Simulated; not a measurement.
Theory: DFT PBE, scalar-relativistic, plane waves, PAW. Settings: cutoff 420 eV, Γ-centred meshes spaced at most about 0.3 Å⁻¹, and about 0.25 Å⁻¹ or finer for metals (2π included), Gaussian smearing. No spin polarisation.

Temperature and zero-point effects are left out.

Two forms of Hf₂Ge₃ were relaxed alike.

A.

```yaml
crystal:
  lattice:
    - [5.88467, 0.00000, 0.00000]
    - [-2.94234, 5.09628, 0.00000]
    - [0.00000, 0.00000, 4.25386]
  atoms:
    - { symbol: Hf, position: [0.33333, 0.66667, 0.50000] }
    - { symbol: Hf, position: [0.66667, 0.33333, 0.50000] }
    - { symbol: Ge, position: [0.50000, 0.50000, 0.00000] }
    - { symbol: Ge, position: [0.50000, 0.00000, 0.00000] }
    - { symbol: Ge, position: [0.00000, 0.50000, 0.00000] }
```

B.

```yaml
crystal:
  lattice:
    - [3.71045, 0.00000, 0.00000]
    - [0.00000, 3.83633, 0.00000]
    - [0.00000, 0.00000, 6.64458]
  atoms:
    - { symbol: Hf, position: [0.00000, 0.50000, 0.50000] }
    - { symbol: Hf, position: [0.50000, 0.50000, 0.00000] }
    - { symbol: Ge, position: [0.50000, 0.00000, 0.31398] }
    - { symbol: Ge, position: [0.50000, 0.00000, 0.68602] }
    - { symbol: Ge, position: [0.00000, 0.00000, 0.00000] }
```

Question: Which would you expect to be lower, and how large is the difference?

Answer: B is lower, by 164 meV/atom. A has space group P6/mmm (No. 191), 25.5 Å³/atom and no gap on its mesh; B has space group Pmmm (No. 47), 18.9 Å³/atom and no gap. Counting Ge atoms around Hf (those within 1.25 times the shortest such distance or 1.15 times the sum of covalent radii, 1.27 where that leaves under three), A has Hf 6 and B has Hf 8. B holds Ge–Ge pairs (shortest 2.47 Å); in A the shortest Ge–Ge distance is 2.94 Å, near bonding range too. The denser one is the lower, and pressure would at first widen the difference. Both come from invented guesses. The lowest form computed isn't among them: it has space group Pmmn (No. 59), 18.3 Å³/atom and lies 196 meV/atom below the best shown.

These runs have no spin–orbit coupling, which can matter for Hf. Cells relaxed within their symmetry can be saddle points. Some candidate types were left out of the draw beforehand, so a known form may be missing.
